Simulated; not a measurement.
Structures of AlAs2: which is lowest?

Plane-wave DFT with scalar-relativistic PAW potentials, cutoff 420 eV, Γ-centred meshes chosen by cell and gap, Gaussian smearing with energies taken to zero width. Every cell was relaxed (cell and atoms) in a run of its own, within the symmetry of its start. Functional: PBE.

Relaxed structures (starts from databases or built by putting these elements on another compound's sites):
A. I4/mmm, 3 atoms in the computed cell, a = 3.452 Å, c = 10.786 Å; sites (symmetry × multiplicity) Al 4/mmm × 2, As 4mm × 4; start: built
B. R-3m, 3 atoms in the computed cell, a = 3.856 Å, c = 14.156 Å; sites (symmetry × multiplicity) Al -3m × 3, As 3m × 6; start: built
C. P4/nmm, 6 atoms in the computed cell, a = 4.244 Å, c = 7.574 Å; sites (symmetry × multiplicity) Al 4mm × 2, As -4m2 × 2 + 4mm × 2; start: built
D. P6/mmm, 3 atoms in the computed cell, a = 4.847 Å, c = 2.819 Å; sites (symmetry × multiplicity) Al 6/mmm × 1, As -6m2 × 2; start: built

Task: Rank them by energy. Could pressure change the order?

Result:
```csv
structure,group,E − E(lowest) (meV/atom),V (Å³/atom),gap on mesh (eV)
C,P4/nmm,0.0,22.73,0.00
A,I4/mmm,29.0,21.43,0.00
B,R-3m,57,20.25,0.00
D,P6/mmm,248,19.11,0.00
```

C is lowest, 29 meV/atom under A. A is denser by 1.30 Å³/atom, so pressure favours it: ΔE/ΔV, with ΔE in eV and 1 eV/Å³ = 160.2 GPa, gives about 3.6 GPa for equal enthalpy if both cells were rigid, a rough figure since the two compress differently. Other structures may lie lower than all of these, and vibrations aren't counted.

Time and hardware: 4 timed runs behind this (PBE cell relaxation; inputs of 3 to 6 atoms) needed 63 s to 2.5 min of wall time each, on one thread of Intel Xeon Platinum 8259CL (Skylake/Cascade Lake). Launch command: `dft run input.yaml --threads 1 --pin off --max-ram 2560MiB --backend cpu --events-out ev --progress --plain --runs-dir out`. The hosts were shared with other jobs. The program was a development build.
